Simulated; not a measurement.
Two states of Cr4Sn4F15

```
CELL_PARAMETERS angstrom
-2.80673 2.80145 5.40348
5.60488 0.00082 -0.00488
2.80838 8.42194 -5.41175
ATOMIC_POSITIONS crystal
Cr 0.24757 0.97369 0.25415
Cr 0.74690 0.00966 0.74372
Cr 0.00363 0.49971 0.00134
Cr 0.49298 0.50821 0.48470
F 0.01951 0.29233 0.77504
F 0.50632 0.29152 0.26980
F 0.28422 0.43706 0.02973
F 0.79677 0.46209 0.52127
F 0.34716 0.93457 0.10289
F 0.86061 0.94403 0.59386
F 0.09934 0.79768 0.85860
F 0.23241 0.54398 0.47245
F 0.71521 0.56730 0.96115
F 0.48753 0.69597 0.71452
F 0.98289 0.71005 0.22205
F 0.38561 0.19059 0.65430
F 0.90256 0.17179 0.15187
F 0.17002 0.06097 0.40426
F 0.64965 0.04423 0.89082
Sn 0.36769 0.25533 0.87317
Sn 0.88949 0.26536 0.36657
Sn 0.14350 0.76854 0.62005
Sn 0.63952 0.75454 0.12406
```

The numbers come from plane-wave PAW DFT: r2SCAN, with U_eff = 5.59 eV on Cr d (all-electron-ortho-atomic projectors), 500 eV, 3×4×2 (shifted by 0.5, 0, 0.5 steps) k points, fermi-dirac occupations (width 0.0188 eV). Nothing was relaxed. The cell carries a charge of +1 e on a uniform background.

State A: Cr1 up, Cr2 up, Cr3 up, Cr4 up (collinear spin). State B: Cr1 up, Cr2 down, Cr3 up, Cr4 down (collinear spin).

Problem. Which state is lower, and how do they differ?

Solution. They are level within 1 meV an atom.

```json
{"state": "A", "free energy (meV/atom)": "0.0", "largest moment in a small sphere (μB)": "3.00", "net moment (μB/cell)": "16.00", "gap on mesh (eV)": "0.98", "pressure (GPa)": "n/a", "largest force (eV/Å)": "3.69"}
{"state": "B", "free energy (meV/atom)": "0.7", "largest moment in a small sphere (μB)": "3.00", "net moment (μB/cell)": "0.00", "gap on mesh (eV)": "0.96", "pressure (GPa)": "n/a", "largest force (eV/Å)": "3.72"}
```

Origin: a cell with a point defect, so it need not be a known compound. Caveats: an odd or shifted mesh can miss the band edges, so this level's true gap may be smaller; no spin-orbit coupling, which can shift this gap by tenths of an eV; atoms or cell far from equilibrium; charged cell with a uniform background.

Timing: of two timed runs behind this (inputs of 23 atoms), the shorter took 3.6 min of wall time and the longer 4.2 min, on 4 threads (processor not recorded). The program was a development build.
